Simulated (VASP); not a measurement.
Wanted: the native input for a VASP 6.6.1 run.

```
Task                   : single point
Functional             : PBE
Potentials or basis    : VASP PAW PBE potentials, release 64 (Zr_sv, S)
Cutoff                 : 520 eV
k mesh                 : 7 × 7 × 7
Occupations            : fermi-dirac, width 0.05 eV
Spin                   : no spin polarisation
Further INCAR settings : ALGO = Normal; EDIFF = 1e-07; NBANDS = 19
```

The structure of ZrS2 lies in POSCAR:

```
ZrS2
1.0
    4.2754000000      0.0000000000      0.0000000000
   -2.1377000000      3.7026100000      0.0000000000
    0.0000000000      0.0000000000      3.6090000000
Zr S
1 2
Direct
    0.6666700000      0.3333300000      0.5000000000
    0.0000000000      0.0000000000      0.5000000000
    0.3333300000      0.6666700000      0.0000000000
```

The cell was built by a generator and needn't be a form met in nature.

These files were run (other wordings do the same):

INCAR

```
PREC     = Accurate       # precision mode
ENCUT    = 520            # plane-wave cutoff, eV
EDIFF    = 1E-7           # SCF threshold, eV
ISMEAR   = -1             # smearing method
SIGMA    = 0.05           # smearing width, eV
LREAL    = False          # projectors in reciprocal space
LASPH    = True           # aspherical terms in the spheres
NELM     = 80             # most SCF steps
ALGO     = Normal         # electronic algorithm
ISIF     = 2              # what is computed and relaxed
LWAVE    = False          # write WAVECAR
LCHARG   = True           # write CHGCAR
GGA      = PE             # functional
LELF     = True           # ELF
LVHAR    = True         
NBANDS   = 19             # bands
```

KPOINTS

```
Automatic mesh
0
Gamma
  7 7 7
```

Potentials or basis: VASP PAW PBE potentials, release 64 (Zr_sv, S).

The run is started by

```bash
$ cat potpaw_PBE.64/Zr_sv/POTCAR potpaw_PBE.64/S/POTCAR > POTCAR
$ mpirun -np 1 vasp_std > vasp.out
```

Results of the run:

The pressure is -0.1 GPa. The band gap on the k mesh is 0.22 eV, indirect (least direct gap 0.22 eV).

Caveat: an odd mesh through Γ misses points on the zone boundary, where band edges often lie.

Wall time 24 s on 1 thread of Intel(R) Xeon(R) 6975P-C (Granite Rapids), with other jobs on the host, peak memory 0.21 GiB.
